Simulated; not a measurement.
Corundum alloy of Ga2O3 and Al2O3 (11 of 12 Ga sites exchanged), 30 atoms with displaced atoms

A calculation with the program (PAW, plane waves); the settings stand in the input.

Input:

```yaml
crystal:
  lattice:
    - [4.801087, 0.000000, 0.000000]
    - [-2.400543, 4.157863, 0.000000]
    - [0.000000, 0.000000, 13.065713]
  atoms:
    - { symbol: Al, position: [0.682345, 0.333967, 0.199868] }
    - { symbol: Al, position: [0.309775, 0.669181, 0.012537] }
    - { symbol: Al, position: [0.318864, 0.669441, 0.321310] }
    - { symbol: Al, position: [0.314356, 0.653589, 0.507976] }
    - { symbol: Al, position: [0.001736, 0.008848, 0.351555] }
    - { symbol: Al, position: [0.043733, 0.010370, 0.150247] }
    - { symbol: Al, position: [0.012101, 0.017711, 0.645358] }
    - { symbol: Al, position: [0.000271, 0.986208, 0.849312] }
    - { symbol: Al, position: [0.654544, 0.338104, 0.479840] }
    - { symbol: Al, position: [0.680311, 0.343348, 0.981710] }
    - { symbol: Al, position: [0.339923, 0.682805, 0.826007] }
    - { symbol: O, position: [0.313187, 0.992784, 0.246038] }
    - { symbol: O, position: [0.659798, 0.037420, 0.093385] }
    - { symbol: O, position: [0.015146, 0.287638, 0.249738] }
    - { symbol: O, position: [0.727293, 0.702690, 0.256154] }
    - { symbol: O, position: [0.365170, 0.343464, 0.081323] }
    - { symbol: O, position: [0.395700, 0.060193, 0.582753] }
    - { symbol: O, position: [0.327657, 0.346165, 0.422798] }
    - { symbol: O, position: [0.053284, 0.698542, 0.424106] }
    - { symbol: O, position: [0.022377, 0.377908, 0.918580] }
    - { symbol: O, position: [0.981669, 0.680152, 0.757625] }
    - { symbol: O, position: [0.957214, 0.622502, 0.090706] }
    - { symbol: O, position: [0.984117, 0.341022, 0.585314] }
    - { symbol: O, position: [0.674992, 0.654251, 0.578278] }
    - { symbol: O, position: [0.622832, 0.978554, 0.405428] }
    - { symbol: O, position: [0.620957, 0.649296, 0.908567] }
    - { symbol: O, position: [0.688038, 0.009266, 0.751005] }
    - { symbol: O, position: [0.341124, 0.328929, 0.756993] }
    - { symbol: O, position: [0.331266, 0.948791, 0.914327] }
    - { symbol: Ga, position: [0.666756, 0.339929, 0.693294] }
kpoints:
  mp_grid: { grid: [2, 2, 2], shift: [0.5, 0.5, 0.5] }
hamiltonian:
  xc: pbesol
scf:
  occupations: { method: fermi_dirac, width: 0.01 }
  max_iter: 80
  n_extra_bands: 0
output:
  forces: true
  eigenvalues: true
  stress: true
```

Launch command:

```sh
dft run in.yaml --threads 8 --pin off --max-ram 13300MiB --runs-dir r --events-out ev --progress --plain
```

The output:

```
Error: inconsistent input (scf.n_extra_bands, scf.occupations.method): n_bands = 77 leaves no empty band above the 77 bands per channel that the deck's 154 electrons occupy, and the occupations search for the Fermi level (a smearing at a finite width, or tetrahedra): a level found among occupied bands alone can fill a metal as an insulator; raise scf.n_extra_bands until at least 78 bands are solve
```

The input was rejected before any iteration.

Timing: the PBEsol single point behind this (30 atoms in its input) lasted 0.1 s of wall time on 8 threads of Arm Neoverse V2. The host was shared, so the time is rough. The program was a development build.
